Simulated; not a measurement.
S, alpha-S8 (Fddd): geometry optimisation

Computed with an electronic-structure code, DFT, r2SCAN, plane waves (500 eV) with PAW, scalar-relativistic. (PAW data from PBE, frozen cores regenerated.)

k-point mesh 3×3×3, Fermi-Dirac smearing 0.05 eV, no spin polarisation. Cell and atoms relax.

Starting structure:

```yaml
crystal:
  lattice:
    - [0.0, 6.433, 12.243]
    - [5.2325, 0.0, 12.243]
    - [5.2325, 6.433, 0.0]
  atoms:
    - { symbol: S, position: [0.3649, 0.4821, 0.4797] }
    - { symbol: S, position: [0.6733, 0.4797, 0.4821] }
    - { symbol: S, position: [0.4797, 0.6733, 0.3649] }
    - { symbol: S, position: [0.4821, 0.3649, 0.6733] }
    - { symbol: S, position: [0.5767, 0.7703, 0.7679] }
    - { symbol: S, position: [0.7703, 0.5767, 0.8851] }
    - { symbol: S, position: [0.7679, 0.8851, 0.5767] }
    - { symbol: S, position: [0.8851, 0.7679, 0.7703] }
    - { symbol: S, position: [0.2345, 0.3629, 0.4553] }
    - { symbol: S, position: [0.9473, 0.4553, 0.3629] }
    - { symbol: S, position: [0.4553, 0.9473, 0.2345] }
    - { symbol: S, position: [0.3629, 0.2345, 0.9473] }
    - { symbol: S, position: [0.3027, 0.7947, 0.8871] }
    - { symbol: S, position: [0.7947, 0.3027, 0.0155] }
    - { symbol: S, position: [0.8871, 0.0155, 0.3027] }
    - { symbol: S, position: [0.0155, 0.8871, 0.7947] }
    - { symbol: S, position: [0.4346, 0.3074, 0.3564] }
    - { symbol: S, position: [0.9016, 0.3564, 0.3074] }
    - { symbol: S, position: [0.3564, 0.9016, 0.4346] }
    - { symbol: S, position: [0.3074, 0.4346, 0.9016] }
    - { symbol: S, position: [0.3484, 0.8936, 0.9426] }
    - { symbol: S, position: [0.8936, 0.3484, 0.8154] }
    - { symbol: S, position: [0.9426, 0.8154, 0.3484] }
    - { symbol: S, position: [0.8154, 0.9426, 0.8936] }
    - { symbol: S, position: [0.8751, 0.6329, 0.1895] }
    - { symbol: S, position: [0.6329, 0.8751, 0.3025] }
    - { symbol: S, position: [0.1895, 0.3025, 0.8751] }
    - { symbol: S, position: [0.3025, 0.1895, 0.6329] }
    - { symbol: S, position: [0.6171, 0.3749, 0.9475] }
    - { symbol: S, position: [0.0605, 0.9475, 0.3749] }
    - { symbol: S, position: [0.9475, 0.0605, 0.6171] }
    - { symbol: S, position: [0.3749, 0.6171, 0.0605] }
hamiltonian:
  xc: r2scan
  pseudopotentials:
    kind: paw
    paw:
      S: "pseudopotentials/S.paw"
basis:
  ecutwfc: 500
  fft_grid_basis: typed
kpoints:
  mp_grid: { grid: [3, 3, 3], shift: [0, 0, 0] }
magnetization:
  spin_polarized: false
scf:
  occupations: { method: fermi_dirac, width: 0.05 }
relax:
  max_steps: 60
  f_tol: 0.02
  cell: {}
```

What cell does the relaxation end in?

Fddd with a = 10.786 Å, b = 13.182 Å, c = 24.926 Å; 27.69 Å³ per atom against 25.76 at the start (7.5 %).

How much energy does the relaxation gain?

5.5 meV per atom.

Path of the relaxation (the plane waves are chosen anew near the end, which can shift the energy a little):

```
step  E − E(final) (meV/atom)  V (Å³/atom)  P (GPa)  max force (eV/Å)
   0                     5.53       25.757     1.36             0.219
   1                     4.93       27.971    -0.22             0.255
   2                     0.30       27.793     0.07             0.052
   3                     0.22       27.695     0.02             0.020
   4                     0.21       27.688     0.00             0.006
   5                     0.00       27.688     0.00             0.006
```

Cost: a run of the r2SCAN relaxation behind this (32 atoms in its input) took 3.6 min on 10 threads of Intel Xeon Platinum 8259CL (Skylake/Cascade Lake). The command was `dft run input.yaml --threads 10 --pin off --max-ram 40960MiB --backend cpu --events-out ev --progress --plain --runs-dir out`. The host was shared, so the time is rough. The program was a development build.
